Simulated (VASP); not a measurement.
# TaSiH4 (P6/mmm) in VASP: notebook, part 2 of 2

VASP 6.6.1. Earlier steps stand in the parts before.

## 4. Single point, PBE

The input, INCAR:

```
SYSTEM = TaSiH4
PREC = Accurate ; ENCUT = 520
EDIFF = 1E-7 ; ISMEAR = 0
SIGMA = 0.1 ; LREAL = .FALSE.
LASPH = .TRUE. ; NELM = 100
ALGO = Fast ; ISIF = 2
LWAVE = .FALSE. ; LCHARG = .FALSE.
GGA = PE ; NBANDS = 18
```

The input, KPOINTS:

```
Automatic mesh
0
G
  15 15 6
  0 0 0
```

The input, POSCAR:

```
TaSiH4
1.0
    3.0054363393      0.0000000000      0.0000000000
   -1.5027181696      2.6027842193      0.0000000000
    0.0000000000      0.0000000000      6.0104189390
Ta Si H
1 1 4
Direct
    0.0000000000      0.0000000000      0.0000000000
    0.0000000000      0.0000000000      0.5000000000
    0.3333333333      0.6666666667      0.8262428439
    0.3333333333      0.6666666667      0.1737571561
    0.6666666667      0.3333333333      0.8262428439
    0.6666666667      0.3333333333      0.1737571561
```

Potentials or basis: VASP PAW PBE potentials, release 64 (Ta_pv, Si, H).

The run is started by

```bash
$ cat potpaw_PBE.64/Ta_pv/POTCAR potpaw_PBE.64/Si/POTCAR potpaw_PBE.64/H/POTCAR > POTCAR
$ mpirun -np 1 vasp_std > vasp.out
```

OUTCAR:

```text
SYSTEM = TaSiH4
   PREC = Accurate
   ENCUT = 520
   EDIFF = 1E-7
   ISMEAR = 0
   LREAL = .FALSE.
   LASPH = .TRUE.
   NELM = 100
   ISIF = 2
   GGA = PE

 ion  position               nearest neighbor table
   1  0.000  0.000  0.000-   3 2.03   4 2.03   5 2.03   6 2.03   3 2.03   4 2.03   5 2.03   6 2.03
                             5 2.03   6 2.03   3 2.03   4 2.03   2 3.01   2 3.01
   2  0.000  0.000  0.500-   1 3.01   1 3.01
   3  0.333  0.667  0.826-   1 2.03   1 2.03   1 2.03
   4  0.333  0.667  0.174-   1 2.03   1 2.03   1 2.03
   5  0.667  0.333  0.826-   1 2.03   1 2.03   1 2.03
   6  0.667  0.333  0.174-   1 2.03   1 2.03   1 2.03

  LATTYP: Found a hexagonal cell.
 ALAT       =     3.0054363393
 C/A-ratio  =     1.9998490270

  Lattice vectors:

 A1 = (   3.0054363393,   0.0000000000,   0.0000000000)
 A2 = (  -1.5027181696,   2.6027842193,   0.0000000000)
 A3 = (   0.0000000000,   0.0000000000,   6.0104189390)

Analysis of symmetry for initial positions (statically):
=====================================================================
 Subroutine PRICEL returns:
 Original cell was already a primitive cell.

 Routine SETGRP: Setting up the symmetry group for a
[... 187 lines left out ...]
  band No.  band energies     occupation
      1     -29.0190      2.00000
      2     -28.7241      2.00000
      3     -28.7241      2.00000
      4      -6.9245      2.00000
      5      -2.8376      2.00000
      6      -2.4282      2.00000
[... 481 lines left out ...]
      5      -1.2139      2.00000
      6      -1.0517      2.00000
[... 10 lines left out ...]
     17      12.5372      0.00000
     18      16.3889      0.00000

 [... further k-points ...]

------------------------ aborting loop because EDIFF is reached ----------------------------------------

  FORCE on cell =-STRESS in cart. coord.  units (eV):
  Direction    XX          YY          ZZ          XY          YZ          ZX
  --------------------------------------------------------------------------------------
  -------------------------------------------------------------------------------------
  Total        0.0214034      0.0214034     -0.0048049      0.0000000      0.0000000     -0.0000000
  in kB        0.7293608      0.7293608     -0.1637358      0.0000000      0.0000000     -0.0000000
  external PRESSURE =       0.4316620 kB  Pullay stress =       0.0000000 kB

 VOLUME and BASIS-vectors are now :
 -----------------------------------------------------------------------------
  energy-cutoff  :      520.00
  volume of cell :       47.02
      direct lattice vectors                 reciprocal lattice vectors
     3.005436339  0.000000000  0.000000000     0.332730388  0.192101979  0.000000000
    -1.502718170  2.602784219  0.000000000     0.000000000  0.384203958  0.000000000
     0.000000000  0.000000000  6.010418939     0.000000000  0.000000000  0.166377753

 POSITION                                       TOTAL-FORCE (eV/Angst)
 -----------------------------------------------------------------------------------
      0.00000      0.00000      0.00000         0.000000     -0.000000      0.000000
      0.00000      0.00000      3.00521         0.000000     -0.000000      0.000000
     -0.00000      1.73519      4.96607         0.000000     -0.000000     -0.011393
     -0.00000      1.73519      1.04435         0.000000     -0.000000      0.011393
      1.50272      0.86759      4.96607        -0.000000      0.000000     -0.011393
      1.50272      0.86759      1.04435        -0.000000      0.000000      0.011393
 -----------------------------------------------------------------------------------
    total drift:                                0.000000      0.000000      0.000000

  FREE ENERGIE OF THE ION-ELECTRON SYSTEM (eV)
  ---------------------------------------------------
  free  energy   TOTEN  =       -28.9779487754 eV

  energy  without entropy=      -28.9698805494  energy(sigma->0) =      -28.97391466
```

OSZICAR:

```text
N       E                     dE             d eps       ncg     rms          rms(c)
DAV:   1     0.899836610358E+02    0.89984E+02   -0.91354E+03  3888   0.952E+02
DAV:   2    -0.274333997155E+02   -0.11742E+03   -0.11398E+03  5118   0.250E+02
DAV:   3    -0.304415380819E+02   -0.30081E+01   -0.29836E+01  4718   0.369E+01
DAV:   4    -0.304601300998E+02   -0.18592E-01   -0.18582E-01  4690   0.317E+00
DAV:   5    -0.304602941532E+02   -0.16405E-03   -0.16405E-03  4460   0.295E-01    0.219E+01
RMM:   6    -0.291728991689E+02    0.12874E+01   -0.13396E+00  4104   0.706E+00    0.974E+00
RMM:   7    -0.290002427214E+02    0.17266E+00   -0.54076E-01  4342   0.385E+00    0.232E+00
RMM:   8    -0.289849772180E+02    0.15266E-01   -0.59769E-02  4606   0.145E+00    0.800E-01
RMM:   9    -0.289820868178E+02    0.28904E-02   -0.29594E-02  4362   0.111E+00    0.364E-01
RMM:  10    -0.289781717258E+02    0.39151E-02   -0.55396E-03  4631   0.486E-01    0.986E-02
RMM:  11    -0.289779664301E+02    0.20530E-03   -0.53018E-04  5115   0.147E-01    0.571E-02
RMM:  12    -0.289779623143E+02    0.41158E-05   -0.10400E-04  4890   0.660E-02    0.244E-02
RMM:  13    -0.289779480245E+02    0.14290E-04   -0.34934E-05  4716   0.369E-02    0.118E-02
RMM:  14    -0.289779484640E+02   -0.43952E-06   -0.68298E-06  5233   0.174E-02    0.386E-03
RMM:  15    -0.289779486443E+02   -0.18029E-06   -0.12112E-06  5031   0.699E-03    0.323E-03
RMM:  16    -0.289779487459E+02   -0.10163E-06   -0.31404E-07  3507   0.361E-03    0.496E-04
RMM:  17    -0.289779487754E+02   -0.29492E-07   -0.71106E-08  2724   0.170E-03
   1 F= -.28977949E+02 E0= -.28973915E+02  d E =-.806823E-02
```

Run time: 42 s. Hardware: 1 thread of Intel Xeon 6975P-C (Granite Rapids), shared host; peak memory 0.23 GiB.

Results:

| Quantity | Value |
| --- | --- |
| Free energy | -28.9779 eV |
| Pressure | 0.0 GPa |
| Largest force | 0.011 eV/Å |
| Band gap on the k mesh | none (metal or under the smearing width) |

Forces in eV/Å, atoms in the order of the input:
```
Ta   0.000  0.000  0.000
Si   0.000  0.000  0.000
H    0.000  0.000 -0.011
H    0.000  0.000  0.011
H    0.000  0.000 -0.011
H    0.000  0.000  0.011
```

Stress tensor (GPa, compression positive):
```
 0.07  0.00  0.00
 0.00  0.07  0.00
 0.00  0.00 -0.02
```

Levels at points of the mesh, in eV from the Fermi level:
```tsv
k point	band 5	band 6	band 7	band 8	band 9	band 10	band 11	band 12	band 13	band 14
(0.00, 0.00, 0.00)	-8.90	-8.49	-1.25	-1.02	-1.02	1.55	1.57	2.16	2.16	4.55
(0.00, 0.00, 0.50)	-11.02	-5.18	-4.34	-1.02	-1.02	1.60	2.11	2.11	4.15	4.46
```

Spin-orbit coupling is left out, which matters for the levels of Ta.

## 5. Summary

```csv
task,cell,cutoff (eV),gap on the mesh (eV),pressure (GPa),largest force (eV/Å)
single point,"species swapped into the TaVB4 type (P6/mmm, No. 191)",520,none,0.0,0.01
relaxation of cell and atoms,"relaxed from: species swapped into the TaVB4 type (P6/mmm, No. 191)",600,none,-0.1,-
single point,as given,520,none,0.0,0.01
```

Alike in all rows: level PBE; potentials or basis VASP PAW PBE potentials, release 64 (Ta_pv, Si, H); no spin polarisation; k mesh 15 × 15 × 6; smearing gaussian 0.1 eV.

Absolute energies hang on the potentials; compare differences alone.
